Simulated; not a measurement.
Computed with an electronic-structure code, DFT PBE, scalar-relativistic, plane waves, PAW. All cells share a 420 eV cutoff and Γ-centred k meshes spaced about 0.3 Å⁻¹ or finer (0.25 for metals, 2π included). No spin polarisation.

Temperature and zero-point effects are left out.

Two relaxed structures of NbSe2I:

A.

Space group P3m1 (No. 156). a = 3.475 Å, b = 3.475 Å, c = 11.349 Å, α = 90.00°, β = 90.00°, γ = 120.00°
```csv
atom,site,symmetry,x,y,z
Nb,1a,3m.,0.0000,0.0000,0.9749
Se,1b,3m.,0.3333,0.6667,0.8273
Se,1c,3m.,0.6667,0.3333,0.1222
I,1b,3m.,0.3333,0.6667,0.4456
```

B.

Space group Cmcm (No. 63). a = 3.626 Å, b = 15.210 Å, c = 8.157 Å, α = 90.00°, β = 90.00°, γ = 90.00°
```csv
atom,site,symmetry,x,y,z
Nb,4c,m2m,0.0000,0.2372,0.7500
Se,8f,m..,0.0000,0.1767,0.0728
I,4c,m2m,0.0000,0.4136,0.2500
```

Question: Which would you expect to be lower, and how large is the difference?

Answer: B is lower, by 81 meV/atom. A has space group P3m1 (No. 156), 29.7 Å³/atom and no gap on its mesh; B has space group Cmcm (No. 63), 28.1 Å³/atom and a gap of 0.11 eV. Counting I or Se atoms around Nb (for each partner element, those within 1.25 times its shortest distance or 1.15 times the sum of covalent radii, where it is the nearest in units of that sum or under 1.3), A has Nb 6 and B has Nb 8. Both come from trial cells of a structure search.

No dispersion correction is applied, so the spacing and binding between layers, chains or molecules are poorly described (P3m1, Cmcm), and this can change margins and order among such cells. Spin–orbit coupling, which can matter for I, is left out. Kohn–Sham gaps at this level usually fall short of measured ones. The missing spin–orbit coupling can work the other way here. Small gaps are read on the mesh alone, and bands can cross between its points. Cells relaxed within their symmetry can be saddle points.

Time and hardware: of two of the runs behind this (PBE cell relaxation; inputs of 4 to 8 atoms), the shorter needed 3.7 min of wall time and the longer 4.8 min, on one thread of Arm Neoverse V2. Launch command: `dft run input.yaml --threads 1 --pin off --max-ram 2560MiB --backend cpu --events-out ev --progress --plain --runs-dir out`. The hosts were shared, and the program was a development build.
